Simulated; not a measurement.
**Zone-centre phonons of HgO at 13.3 GPa: input and output**

These are results of DFT PBE, scalar-relativistic, plane waves, PAW, not measurements.

Launched with:
```bash
dft run input.yaml --threads 1 --pin off --max-ram 1228MiB --backend cpu --events-out ev --progress --plain --runs-dir out
```

Input (bare energies are in eV):
```yaml
crystal:
  lattice:
    - [0.0, 2.5401, 2.5401]
    - [2.5401, 0.0, 2.5401]
    - [2.5401, 2.5401, 0.0]
  atoms:
    - { symbol: Hg, position: [0.0, 0.0, 0.0] }
    - { symbol: O, position: [0.25, 0.25, 0.25] }
basis:
  ecutwfc: 420
kpoints:
  mp_grid: { grid: [14, 14, 14] }
hamiltonian:
  xc: pbe
scf:
  occupations: { method: fermi_dirac, width: 0.15 }
output:
  eigenvalues: true
phonons:
  method: dfpt
  eigenvectors: true
```

Results section of the output:
```
--- Phonons (Γ-DFPT): 2 representative perturbations + reference, on 244 of 2744 k-points (Σ response iterations 7) ---
  k mesh reduced under 8 symmetry operations, with k and −k counted as one. Each operation leaves every solved displacement unchanged or reverses it
  ASR residual: 2.700e-4 → 0.000e0 eV/Å²; symmetrization residual: 2.390e-6 eV/Å²
  ASR residual per site (eV/Å²): 7.91e-5 2.70e-4
  Γ frequencies (cm⁻¹): 0.00 0.00 0.00 253.31 253.31 253.31
  non-analytic LO–TO correction: not included (Born effective charges unavailable; polar crystals: no LO–TO splitting at Γ)
```

The cell is the ideal cubic zincblende prototype; this isn't the usual structure of the compound. Without a gap, frequencies and elastic constants depend on the k mesh and the smearing, soft modes and shear constants most. Spin–orbit coupling is left out, which matters for heavy elements. A semilocal functional can close a gap that the real compound has.

The bands only touch here, so at this level the crystal is a zero-gap semiconductor or semimetal, not an ordinary metal; spin–orbit coupling, left out, can open or move such a gap.

Time and hardware: the PBE phonon run behind this took 78 s of wall time on one thread (processor not recorded). The program was a development build.
